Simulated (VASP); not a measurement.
# ScAs in VASP: one cell, several levels of theory

ScAs built on the rocksalt prototype is computed at one geometry. Runs: PBE, r2SCAN, LDA, PBEsol, PBE+SOC.

The runs shown are made with VASP 6.6.1. PAW datasets, plane waves. Computed at 0 K without zero-point motion; spin polarisation is off.

## Step 1: The system as given

The cell comes from an earlier relaxation with r2SCAN in another program.

It is cubic, Fm-3m (No. 225); conventional cell a = 5.474 Å, 20.51 Å³ an atom. Near Sc stand 6 As at 2.74 Å; near As stand 6 Sc at 2.74 Å.

Coordinates:

```
CELL_PARAMETERS angstrom
0.00000 2.73714 2.73714
2.73714 0.00000 2.73714
2.73714 2.73714 0.00000
ATOMIC_POSITIONS crystal
Sc 0.00000 0.00000 0.00000
As 0.50000 0.50000 0.50000
```

## Step 2: PBE

Input file INCAR:

```
ENCUT = 520.000000
SIGMA = 0.020000
EDIFF = 1.00e-07
GGA = PE
PREC = Accurate
IBRION = -1
ISIF = 2
ISMEAR = -1
NBANDS = 15
NELM = 120
NSW = 0
LASPH = .TRUE.
LCHARG = .FALSE.
LWAVE = .FALSE.
LREAL = .FALSE.
```

Input file KPOINTS:

```
KPOINTS created by Atomic Simulation Environment
0
Gamma
8 8 8
0 0 0
```

Input file KPOINTS_OPT:

```
special points
6
Reciprocal
0.0000000000 0.0000000000 0.0000000000 1
0.5000000000 0.0000000000 0.5000000000 1
0.5000000000 0.2500000000 0.7500000000 1
0.3750000000 0.3750000000 0.7500000000 1
0.5000000000 0.5000000000 0.5000000000 1
0.6250000000 0.2500000000 0.6250000000 1
```

Input file POSCAR:

```
Sc As
 1.0000000000000000
     0.0000000000000000    2.7371433431876051    2.7371433431876051
     2.7371433431876051    0.0000000000000000    2.7371433431876051
     2.7371433431876051    2.7371433431876051    0.0000000000000000
 Sc  As
   1   1
Cartesian
 -0.0000000000000000 -0.0000000000000000  0.0000000000000000
  2.7371433431876047  2.7371433431876047  2.7371433431876047
```

The run uses the recommended PBE PAW datasets (16 valence electrons a neutral cell).

## Step 3: r2SCAN

INCAR, as its differences from that of step 2:

```diff
@@ -3,3 +3,4 @@
 EDIFF = 1.00e-07
-GGA = PE
+ALGO = Normal
+METAGGA = R2SCAN
 PREC = Accurate
```

KPOINTS is that of step 2.

KPOINTS_OPT is that of step 2.

POSCAR is that of step 2.

## Step 4: LDA at this geometry

INCAR, as its differences from that of step 3:

```diff
@@ -3,4 +3,3 @@
 EDIFF = 1.00e-07
-ALGO = Normal
-METAGGA = R2SCAN
+GGA = CA
 PREC = Accurate
```

KPOINTS is that of step 3.

KPOINTS_OPT is that of step 3.

POSCAR is that of step 3.

The run uses the recommended LDA PAW datasets (16 valence electrons a neutral cell).

## Step 5: PBEsol at this geometry

INCAR, as its differences from that of step 4:

```diff
@@ -3,3 +3,3 @@
 EDIFF = 1.00e-07
-GGA = CA
+GGA = PS
 PREC = Accurate
```

KPOINTS is that of step 4.

KPOINTS_OPT is that of step 4.

POSCAR is that of step 4.

The run uses the recommended PBE PAW datasets (16 valence electrons a neutral cell).

## Step 6: Single point with PBE+SOC

Input file INCAR:

```
ENCUT = 520.000000
SIGMA = 0.020000
EDIFF = 1.00e-07
GGA = PE
PREC = Accurate
IBRION = -1
ISIF = 2
ISMEAR = -1
NBANDS = 27
NELM = 120
NSW = 0
LASPH = .TRUE.
LCHARG = .FALSE.
LWAVE = .FALSE.
LSORBIT = .TRUE.
GGA_COMPAT = .FALSE.
LREAL = .FALSE.
MAGMOM = 0.0 0.0 0.0 0.0 0.0 0.0
```

KPOINTS is that of step 5.

KPOINTS_OPT is that of step 5.

POSCAR is that of step 5.

Before running it: what results should come out? Wanted: for each run, gap; pressure.

As calculated:

```
  level  gap (eV)  pressure (GPa)
    PBE     -1.46            0.76
 r2SCAN     -1.16            0.38
    LDA     -1.50           -5.35
 PBEsol     -1.52           -2.69
PBE+SOC     -1.52            0.75
```

A negative gap is an overlap of bands.

No gap over 0.02 eV opens at any of these levels. The PBE bands overlap with and without spin-orbit coupling. Leaving spin-orbit runs aside: At this one volume the pressure spans -5.4 GPa (LDA) to 0.8 GPa (PBE): PBE wants the largest cell and LDA the smallest.
